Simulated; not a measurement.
Input

```yaml
crystal:
  lattice:
    - [3.9327266275, 0.0, 0.0]
    - [0.0, 3.9327266275, 0.0]
    - [0.0, 0.0, 3.9327266275]
  atoms:
    - { symbol: Sr, position: [0.0, 0.0, 0.0] }
hamiltonian:
  xc: revpbe
  pseudopotentials:
    kind: paw
    paw:
      Sr: "pseudopotentials/Sr.paw"
basis:
  ecutwfc: 420
  fft_grid_basis: typed
kpoints:
  mp_grid: { grid: [8, 8, 8], shift: [0, 0, 0] }
magnetization:
  spin_polarized: false
scf:
  occupations: { method: fermi_dirac, width: 0.1 }
relax:
  max_steps: 60
  f_tol: 0.01
  cell: {}
```

and its output:

```
Engine: dft, aarch64-unknown-linux-gnu
Pseudopotentials: kind: paw
Pseudopotential: Sr, paw, valence charge 10, recommended cutoff 420 eV (normal) 
Functional definition: revPBE
  parameter kappa = 1.245
  parameter beta = 0.06672455060314922
  exchange = pbe_x(kappa = kappa, mu = beta*pi^2/3)
  correlation = pbe_c(beta = beta)
Crystal: 1 atoms, lattice volume = 60.825 Å³
Basis set: ecut = 420 eV, 1213 PW (Γ), exchange–correlation on 54×54×54 points (8 copies of the dense FFT grid, shifted against one another)
Bands: 9, of which v1, the nominal top of the filled ones, is band 5 counted from 1 (4 counted from 0)
Symmetry: 48 space group operations
Space group: Pm-3m (ITA 221), of the structure as read, at distance tolerance 3.9e-5 Å
k-points: 35 of 512
Non-local potential: Sr, projectors of the file, l = 0: 3, l = 1: 2, l = 2: 2
PAW form: soft (Blöchl's): semilocal exchange-correlation on the pseudo side does not see the compensation charge
PAW frozen core: Sr, regenerated for the run's functional, and the local potential with it (the file was generated under x = pbe(κ = 0.804, μ = 0.2195149727645171), c = pbe(β = 0.06672455060314922))
PAW one-centre angular grid: Sr, 110 points (default); XC on 64 Gauss nodes
Initial density: superposition of atomic densities (neutral atoms: chi_scale 0, normalization atom), corrected by the library's trained network
Initial wavefunctions: pseudopotential atomic-orbital guess
Functional: x = revpbe(κ = 1.245, μ = 0.2195149727645171), c = pbe(β = 0.06672455060314922)
SCF iter   1: F=—  HF=-3548.710631 eV  |F-HF|=—  |Δ(HF+E_count)|=         —  Δρ=2.02e-3  dr2=4.85e-3  ethr=1.77e-3  ⟨swp⟩=7.0  Hψ=2776  notcnv=0
SCF iter   2: F=—  HF=-3548.711740 eV  |F-HF|=—  |Δ(HF+E_count)|=   1.11e-3  Δρ=1.53e-3  dr2=2.93e-3  ethr=4.85e-5  ⟨swp⟩=2.1  Hψ=691  notcnv=0
SCF iter   3: F=—  HF=-3548.712225 eV  |F-HF|=—  |Δ(HF+E_count)|=   4.85e-4  Δρ=5.43e-4  dr2=4.74e-4  ethr=2.93e-5  ⟨swp⟩=1.0  Hψ=315  notcnv=0
SCF iter   4: F=—  HF=-3548.712210 eV  |F-HF|=—  |Δ(HF+E_count)|=   1.47e-5  Δρ=1.79e-4  dr2=6.25e-6  ethr=4.74e-6  ⟨swp⟩=1.9  Hψ=348  notcnv=0
SCF iter   5: F=—  HF=-3548.712195 eV  |F-HF|=—  |Δ(HF+E_count)|=   1.59e-5  Δρ=3.16e-5  dr2=3.68e-7  ethr=6.25e-8  ⟨swp⟩=2.4  Hψ=506  notcnv=0
SCF iter   6: F=-3548.712194 eV  HF=-3548.712194 eV  |F-HF|=1.06e-9  |Δ(HF+E_count)|=   1.07e-7  Δρ=4.42e-6  dr2=5.59e-9  ethr=1.00e-9  ⟨swp⟩=5.1  Hψ=1152  notcnv=0
SCF 1 converged in 6 iterations: F = -3548.712194 eV  dr2 = 5.59e-9
relax step   1: F+E_penalty+E_count = -3548.71219447 eV  Δ(F+E_penalty+E_count) = +0.000e0 eV  max|allowed force component| = 0.000e0 eV/Å  Δτ_max = 0.0000 Å  P = +0.071 GPa  Ω = 60.825 Å³  (6 SCF iters, dr2 threshold 1.00e-7 eV, accepted)
Crystal: 1 atoms, lattice volume = 60.968 Å³
Initial density: handed on by an earlier stage of this run
Initial wavefunctions: those handed on with the density
iter 1 solved again at ethr=6.09e-9 eV; its pass at ethr=3.10e-3 eV (dr2=6.09e-7 eV) is discarded
SCF iter   1: F=—  HF=-3548.712273 eV  |F-HF|=—  |Δ(HF+E_count)|=         —  Δρ=2.74e-5  dr2=4.54e-7  ethr=6.09e-9  ⟨swp⟩=3.1  Hψ=3044  notcnv=0
SCF iter   2: F=—  HF=-3548.712249 eV  |F-HF|=—  |Δ(HF+E_count)|=   2.36e-5  Δρ=1.41e-5  dr2=1.27e-7  ethr=4.54e-9  ⟨swp⟩=1.0  Hψ=315  notcnv=0
SCF iter   3: F=-3548.712249 eV  HF=-3548.712249 eV  |F-HF|=1.44e-10  |Δ(HF+E_count)|=   1.16e-7  Δρ=1.07e-6  dr2=8.99e-10  ethr=1.27e-10  ⟨swp⟩=3.7  Hψ=1270  notcnv=0
SCF 2 converged in 3 iterations: F = -3548.712249 eV  dr2 = 8.99e-10
relax step   2: F+E_penalty+E_count = -3548.71224925 eV  Δ(F+E_penalty+E_count) = -5.478e-5 eV  max|allowed force component| = 0.000e0 eV/Å  Δτ_max = 0.0000 Å  P = +0.055 GPa  Ω = 60.968 Å³  energy of the carried Pulay correction = -1.587e-6 eV  (3 SCF iters, dr2 threshold 1.27e-8 eV, accepted)
Crystal: 1 atoms, lattice volume = 61.438 Å³
iter 1 solved again at ethr=6.73e-8 eV; its pass at ethr=3.10e-3 eV (dr2=6.73e-6 eV) is discarded
SCF iter   1: F=—  HF=-3548.712344 eV  |F-HF|=—  |Δ(HF+E_count)|=         —  Δρ=9.66e-5  dr2=5.71e-6  ethr=6.73e-8  ⟨swp⟩=3.2  Hψ=3034  notcnv=0
SCF iter   2: F=—  HF=-3548.712323 eV  |F-HF|=—  |Δ(HF+E_count)|=   2.03e-5  Δρ=4.87e-5  dr2=1.58e-6  ethr=5.71e-8  ⟨swp⟩=1.1  Hψ=320  notcnv=0
SCF iter   3: F=—  HF=-3548.712325 eV  |F-HF|=—  |Δ(HF+E_count)|=   1.41e-6  Δρ=4.58e-6  dr2=1.50e-8  ethr=1.58e-8  ⟨swp⟩=2.1  Hψ=377  notcnv=0
SCF iter   4: F=-3548.712325 eV  HF=-3548.712325 eV  |F-HF|=1.01e-10  |Δ(HF+E_count)|=  2.50e-10  Δρ=7.86e-7  dr2=1.56e-10  ethr=7.44e-11  ⟨swp⟩=5.3  Hψ=1146  notcnv=0
SCF 3 converged in 4 iterations: F = -3548.712325 eV  dr2 = 1.56e-10
relax step   3: F+E_penalty+E_count = -3548.71232463 eV  Δ(F+E_penalty+E_count) = -7.538e-5 eV  max|allowed force component| = 0.000e0 eV/Å  Δτ_max = 0.0000 Å  P = +0.001 GPa  Ω = 61.438 Å³  energy of the carried Pulay correction = -6.754e-6 eV  (4 SCF iters, dr2 threshold 7.44e-9 eV, accepted)
Initial wavefunctions: pseudopotential atomic-orbital guess (no wavefunctions were taken with the density)
iter 1 solved again at ethr=9.57e-8 eV; its pass at ethr=3.10e-3 eV (dr2=9.57e-6 eV) is discarded
SCF iter   1: F=—  HF=-3548.712351 eV  |F-HF|=—  |Δ(HF+E_count)|=         —  Δρ=3.56e-6  dr2=1.26e-9  ethr=9.57e-8  ⟨swp⟩=4.5  Hψ=3965  notcnv=0
eigensolver tolerance schedule: the retry pair's looser diagonalisation over-reported the residual by 7604.14 of it (diagonalisation noise at 0.31 of the residual, at the tolerance the schedule requests for it); recorded, not acted on — ethr = c·dr2/N_el stays at c = 1.0e-1
SCF iter   2: F=—  HF=-3548.712332 eV  |F-HF|=—  |Δ(HF+E_count)|=   1.87e-5  Δρ=2.16e-6  dr2=4.01e-10  ethr=1.26e-11  ⟨swp⟩=3.4  Hψ=697  notcnv=0
SCF iter   3: F=—  HF=-3548.712332 eV  |F-HF|=—  |Δ(HF+E_count)|=   3.30e-9  Δρ=2.62e-7  dr2=1.90e-11  ethr=4.01e-12  ⟨swp⟩=2.9  Hψ=534  notcnv=0
SCF iter   4: F=-3548.712332 eV  HF=-3548.712332 eV  |F-HF|=4.55e-13  |Δ(HF+E_count)|=  8.00e-11  Δρ=7.72e-8  dr2=1.40e-12  ethr=1.00e-12  ⟨swp⟩=5.9  Hψ=1274  notcnv=0
SCF 4 converged in 4 iterations: F = -3548.712332 eV  dr2 = 1.40e-12
relax step   4: F+E_penalty+E_count = -3548.71233188 eV  Δ(F+E_penalty+E_count) = -7.245e-6 eV  max|allowed force component| = 0.000e0 eV/Å  Δτ_max = 0.0000 Å  P = +0.001 GPa  Ω = 61.438 Å³  stress off target by 7.26e-4 GPa  SCF on the basis re-selected at this cell (its energy is not comparable with the rows above)  (4 SCF iters)
basis re-selected at this cell: Δ(F+E_penalty+E_count) = -7.245e-6 eV, ΔP = +0.000 GPa vs the last step (what re-selecting the basis moved, of the pressure what is left beyond the Pulay correction that the steps carried, after the strain that the cell walked since its last selection, with what the two solves' SCF thresholds leave and, on support functions, any second-order correction that the steps lacked; it is no measure of the basis error at this ecutwfc). This SCF's stress stands 7.26e-4 GPa from its target on what of the cell is left free (relax.cell.stress_tol is 5.00e-2 GPa) and its largest allowed force component is 0.00e0 eV/Å (relax.f_tol is 1.00e-2 eV/Å): within both
SCF converged after 4 iterations
Free energy (F): -3548.712332 eV
Harris-Foulkes:  -3548.712332 eV  (|F-HF|=4.55e-13)
Internal energy: -3548.673210 eV  (E = F + TS)
E sigma→0 (E₀):  -3548.692771 eV
Entropy (-TS):   -0.039122 eV (-39.122 meV/atom)
Fermi energy:    4.262331 eV
--- Per-component energies (eV) ---
  E_band       = -146.748639
  E_kinetic    = 241.095891
  E_local      = -816.356066  (includes V_loc(G=0)·N_el)
  E_nonlocal   = 201.961026
  E_hartree    = 212.805306
  E_xc         = -171.368212
  E_vxc        = -158.913631  (∫ρ·V_xc dr)
  E_paw        = -2699.059762  (= ΣΔE_a)
  E_vpaw       = -40.146487  (= ΣTr[D̂ρ^β])
  E_aug_tail   = -0.000001  (compensation charges beyond the density's cutoff)
  E_ewald      = -517.703404
  E_core_change = -0.047986  (= ΣΔE_core)
  E_smearing   = -0.039122  (= −TS)
  E_closure    = -0.000000  (closes the sum)
  Σ components = -3548.712332   (vs F -3548.712332, Δ=0.00e0)
--- Forces (eV/Å), atoms counted from 1 ---
  atom   1  Sr     0.00000000     0.00000000    -0.00000000
  max |Σ_I F_I| component: 1.54e-33 eV/Å
--- Stress (GPa, compression-positive) ---
        0.000726      -0.000000      -0.000000
       -0.000000       0.000726       0.000000
       -0.000000       0.000000       0.000726
  P = ⅓ Tr σ = 0.0007 GPa (0.007 kbar)
--- Relaxed structure (3 steps of the walk, 3 accepted, 1 SCFs on fresh bases) ---
  F+E_penalty+E_count = -3548.71233188 eV   max|allowed force component| = 0.000e0 eV/Å   (the final SCF, on the basis selected at the relaxed cell)
  cell:  # Å, volume = 61.4380 Å³
    - [3.9458961934358614, -3.59506922952284e-33, 6.419766481290786e-35]
    - [-3.59506922952284e-33, 3.9458961934358614, 0.0]
    - [6.419766481290786e-35, 0.0, 3.9458961934358614]
  atoms:
    - { symbol: Sr, position: [0.0, 0.0, 0.0] }
```

Timing: the revPBE relaxation behind this needed 2.6 s of wall time on 2 threads (processor not recorded). The program was a development build.
